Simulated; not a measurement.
SrHfO₃ built on the cubic perovskite prototype, relaxed with r2SCAN: it is cubic, Pm-3m (No. 221); conventional cell a = 4.118 Å, 13.97 Å³ an atom. Around Sr lie 12 O at 2.91 Å; around Hf lie 6 O at 2.06 Å; around O lie 2 Hf at 2.06 Å and 4 Sr at 2.91 Å. It was then strained (isotropic on every length). Unstrained, HSE06 gives 5.358 eV (R → Γ, 4×4×4 mesh), and the band edges keep their places in every row. Stress is positive in compression. The cell comes from a prototype generator: it can be a known phase or a hypothetical one. Spin polarisation is off.

```tsv
strain (%)	ln(V/V₀)	ΔE_g, HSE06 (eV)	Δpressure, r2SCAN (GPa)
-4.0	-0.1225	+0.227	+27.74
-2.0	-0.0606	+0.122	+12.03
-1.5	-0.0453	+0.093	+8.71
-1.0	-0.0302	+0.063	+5.61
+2.0	+0.0594	-0.136	-9.13
+4.0	+0.1177	-0.285	-15.96
```

Fit ΔE_g = a x + b x² to these rows by least squares, with x = ln(V/V₀).
The normal equations take Σx² = 3.902e-02, Σx³ = -3.412e-04, Σx⁴ = 4.481e-04, ΣxΔE = -8.294e-02 and Σx²ΔE = -3.253e-04, and give a = -2.15 eV, b = -2.4 eV; the largest residual is 0.001 eV. a is the volume deformation potential of this gap.

Fit the change of pressure in the same way.
Δpressure = -178.9 x + (377) x² GPa. So B₀ = 178.9 GPa and B′ ≈ 2 × 377/178.9 = 4.2; two terms over so wide a range bias B₀ by a few per cent and B′ by more; the gap's pressure coefficient at zero is −a/B₀ = +12 meV/GPa, with HSE06's a and r2SCAN's B₀.

Predict the withheld row at -3.0 % (x = -0.0914).
ΔE_g ≈ -2.15 × (-0.0914) + (-2.4) × (-0.0914)² = +0.176 eV, and Δpressure ≈ +19.50 GPa. The runs give +0.176 eV and +19.37 GPa, off by 0.000 eV and -0.13 GPa.

No spin-orbit coupling is included; it can move band edges with weight on the heavy atoms by tenths of an eV.

The meshes of the hybrids are coarse, so their gaps aren't converged to the digits shown.

Wall times with 5 atoms in the input: r2SCAN single point (8 runs), 3.2 to 4.9 s each on 2 threads; HSE06 single point (8 runs), 20 to 61 s each on 2 threads, plus one NVIDIA H100 GPU for 6 of the runs. They ran on 2 threads of AMD EPYC 7R13 (Zen 3), where recorded, plus one NVIDIA H100 GPU for 6 of the runs. The times give a sense of scale, and aren't a controlled comparison. Some hosts were shared, so the times are rough. The program was a development build.
